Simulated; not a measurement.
Theory: DFT PBE, scalar-relativistic, plane waves, PAW. Settings: cutoff 420 eV, Γ-centred meshes spaced at most about 0.3 Å⁻¹, and about 0.25 Å⁻¹ or finer for metals (2π included), Gaussian smearing. No spin polarisation in the final relaxations.

Temperature and zero-point effects are left out. All come from trial cells, and lower structures may exist.

Question: Which of these relaxed structures of Zr4H is the lowest in energy?
1.

```xyz
10
Lattice="6.6564 0.0000 0.0000 0.0000 3.9056 3.6735 0.0000 -3.9056 3.6735" Properties=species:S:1:pos:R:3 pbc="T T T"
Zr    3.3282   -1.7082    2.8511
Zr    0.0000    1.7483    2.8261
Zr    1.5752    0.0000    0.7952
Zr    4.9319    0.0000    4.9358
Zr    3.3282    1.7082    2.8511
Zr    0.0000   -1.7483    2.8261
Zr    1.7245    0.0000    4.9358
Zr    5.0812    0.0000    0.7952
H     0.0000    0.0000    3.8673
H     3.3282    0.0000    6.4187
```

2.

```xyz
5
Lattice="-2.9154 2.9154 2.9154 2.9154 -2.9154 2.9154 2.9154 2.9154 -2.9154" Properties=species:S:1:pos:R:3 pbc="T T T"
Zr    1.4577    1.4577   -1.4577
Zr    1.4577   -1.4577    1.4577
Zr   -1.4577    1.4577    1.4577
Zr    1.4577    1.4577    1.4577
H     0.0000    0.0000    0.0000
```

3.

```xyz
5
Lattice="-2.9544 2.9544 2.9544 2.9544 -2.9544 2.9544 2.9544 2.9544 -2.9544" Properties=species:S:1:pos:R:3 pbc="T T T"
Zr    1.1397    1.1397    1.1397
Zr   -1.8148    1.8148    1.8148
Zr    1.8148    1.8148   -1.8148
Zr    1.8148   -1.8148    1.8148
H     0.0000    0.0000    0.0000
```

Answer: 1. It has space group Amm2 (No. 38); the next, 3, with space group I-43m (No. 217), lies 0.41 eV/atom higher. Counting Zr atoms around H (those within 1.25 times the shortest such distance or 1.15 times the sum of covalent radii, 1.27 where that leaves under three; a plus sign parts nearer from farther groups; a slash parts the counts of unlike sites), the lowest has H 4/4+2 and the next has H 4.

With hydrogen, zero-point motion can shift such differences by 10 meV/atom or more. Cells relaxed within their symmetry can be saddle points. The Amm2 cell of Zr4H came from shaking the Im-3m one. Some candidate types were left out of the draw beforehand, so a known form may be missing.

Run times: 3 of the runs behind this (PBE cell relaxation; inputs of 5 to 10 atoms) took 34 s to 13 min of wall time each, on one thread of Arm Neoverse V1. Launch command: `dft run input.yaml --threads 1 --pin off --max-ram 2560MiB --backend cpu --events-out ev --progress --plain --runs-dir out`. The hosts were shared, and the program was a development build.
